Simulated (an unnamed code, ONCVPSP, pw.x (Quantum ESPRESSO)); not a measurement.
**pw.x on fcc Ru: one setting changed**

Potential: optimised norm-conserving Vanderbilt (ONCV), ONCVPSP 4.0.1.1 (patched build), PBEsol; core [Ar] 3d10, reference 4s2 4p6 4d7 5p1; waves: 4s: rc 1.85 bohr, ncon 5, nbas 9, qcut 6.5 1/bohr, 3 projectors, debl 1 Ha; 4p+5p: rc 1.50 bohr, ncon 4, nbas 7, qcut 11.4 1/bohr, 2 projectors; 4d: rc 2.20 bohr, ncon 4, nbas 8, qcut 8.2 1/bohr, 1 projector; local part: polynomial inside 1.45 bohr (lpopt 5, dvloc0 -1 Ha); core correction: none. In the s channel the program set the typed energies aside and used -2.864, 0.050, 1.050 Ha.

The reference run (k-mesh 15³, cutoffs 105/420 Ry, Fermi–Dirac 0.01 Ry, mixing_beta 0.4, conv_thr 1e-9, no spin) gives 2.34 GPa at 13.350 Å³/atom, where all-electron LAPW gives 1.19 GPa. This run, with its own iteration cap, changes tot_charge to 3, a wrong or extreme entry chosen on purpose.

```
&control
  calculation='scf', prefix='x', pseudo_dir='./', outdir='./tmp', tstress=.true., disk_io='none'
/
&system
  ibrav=0, nat=1, ntyp=1, ecutwfc=105, ecutrho=420, nbnd=16,
  occupations='smearing', smearing='fd', degauss=0.01, tot_charge=3
/
&electrons
  conv_thr=1e-09, mixing_beta=0.4, electron_maxstep=70
/
ATOMIC_SPECIES
Ru 1.0 Ru.UPF
CELL_PARAMETERS angstrom
  0.00000000 1.88285593 1.88285593
  1.88285593 0.00000000 1.88285593
  1.88285593 1.88285593 0.00000000
ATOMIC_POSITIONS crystal
Ru 0.0000 0.0000 0.0000
K_POINTS automatic
15 15 15 0 0 0
```

```bash
pw.x < Ru.scf.in > Ru.scf.out
```

Q: How does the run end?

A: It converges in 7 iterations; the free energy moves by -67.41 eV/atom and the pressure by -1017.58 GPa. The cell is charged against a uniform background, so energy and pressure depend on the zero of the potential and are not those of the crystal.

```
Message from routine setup:
     using ibrav=0 with symmetry is DISCOURAGED, use correct ibrav instead
     lattice parameter (alat)  =       5.0319  a.u.
     unit-cell volume          =      90.0903 (a.u.)^3
     number of electrons       =        13.00
     number of Kohn-Sham states=           16
     kinetic-energy cutoff     =     105.0000  Ry
     charge density cutoff     =     420.0000  Ry
     scf convergence threshold =      1.0E-09
     Exchange-correlation= PBESOL
     number of k points=   120  Fermi-Dirac smearing, width (Ry)=  0.0100
     iteration #  1     ecut=   105.00 Ry     beta= 0.40
     total energy              =    -194.60822641 Ry
     estimated scf accuracy    <       1.19727986 Ry
     iteration #  2     ecut=   105.00 Ry     beta= 0.40
     total energy              =    -194.70094781 Ry
     estimated scf accuracy    <       0.07135244 Ry
     iteration #  3     ecut=   105.00 Ry     beta= 0.40
     total energy              =    -194.71681001 Ry
     estimated scf accuracy    <       0.00171191 Ry
     iteration #  4     ecut=   105.00 Ry     beta= 0.40
     total energy              =    -194.71687652 Ry
     estimated scf accuracy    <       0.00009908 Ry
     iteration #  5     ecut=   105.00 Ry     beta= 0.40
     total energy              =    -194.71690318 Ry
     estimated scf accuracy    <       0.00000199 Ry
     iteration #  6     ecut=   105.00 Ry     beta= 0.40
     total energy              =    -194.71690355 Ry
     estimated scf accuracy    <       0.00000005 Ry
     iteration #  7     ecut=   105.00 Ry     beta= 0.40
     the Fermi energy is    21.2043 ev
!    total energy              =    -194.71690355 Ry
     estimated scf accuracy    <          7.7E-10 Ry
     smearing contrib. (-TS)   =      -0.00888433 Ry
     The total energy is F=E-TS. E is the sum of the following terms:
     one-electron contribution =     -38.39712641 Ry
     hartree contribution      =      25.08042009 Ry
     xc contribution           =     -16.45347874 Ry
     ewald contribution        =    -164.93783418 Ry
     convergence has been achieved in   7 iterations
          total   stress  (Ry/bohr**3)                   (kbar)     P=   -10152.45
     Message from routine punch:
     Nothing written, as per user request (disk_io='none')
```

The run took about 16 s on one core of a shared host (AMD EPYC 9R45 96-Core Processor, 96 threads, 376 GiB, load 61).

The version of Quantum ESPRESSO was 7.5.
